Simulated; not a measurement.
The elements of this relaxed trial crystal are hidden behind letters.

```
lattice vectors (Å)
   7.4840    0.0000    0.0000
  -3.7420    6.4814    0.0000
   0.0000    0.0000    3.7298
fractional positions
X 0.3333 0.6667 0.7500
X 0.6667 0.3333 0.2500
Z 0.1791 0.3582 0.2500
Z 0.6418 0.8209 0.2500
Z 0.1791 0.8209 0.2500
Z 0.8209 0.6418 0.7500
Z 0.3582 0.1791 0.7500
Z 0.8209 0.1791 0.7500
```

Method: DFT PBE, scalar-relativistic, plane waves, PAW. Plane waves to 420 eV, a 6×6×10 mesh through Γ for the 8-atom cell and 0.10 eV Gaussian smearing; no spin polarisation.

| Quantity | Value |
| --- | --- |
| Space group | P6_3/mmc (No. 194) |
| Conventional cell | a = 7.484 Å, c = 3.730 Å |
| Volume per atom | 22.62 Å³ |
| Density | 5.72 g/cm³ |
| Energy over the elements | +0.28 eV/atom |
| Gap on the 6×6×10 mesh of the 8-atom cell | 0 eV (a metal) |

Energies are uncorrected and count from the elements' standard states at the same level.

Question: X is a p-block element of period 4 and Z is a p-block element of period 4. Which elements are they?

Answer: X = As, Z = Se, so the formula is AsSe3. Density times volume gives a mean mass of 5.72 × 22.62/1.6605 = 77.9 u per atom, and this set has 78.0 u. As is surrounded by 6 Se at 2.73 Å; Se has 2 As at 2.73 Å and 4 Se at 2.98 Å. Other sets within the hints have nearly the same mass, so mass alone doesn't settle it; this one was computed.

A structure relaxed within its symmetry needn't be a true minimum. Another cell of AsSe3 relaxed alike, in P4/mmm, lies 159 meV/atom lower, so this cell isn't the stable form at this level.

Wall times, where recorded: PBE single point (8 atoms), 8 s; PBE cell relaxation (4 runs, 4 to 8 atoms), 36 s to 3.3 min each. They ran on one thread of Arm Neoverse V2. Launch command: `dft run input.yaml --threads 1 --pin off --max-ram 2560MiB --backend cpu --events-out ev --progress --plain --runs-dir out`. Each time covers all that its run computed. The hosts were shared, and the program was a development build.
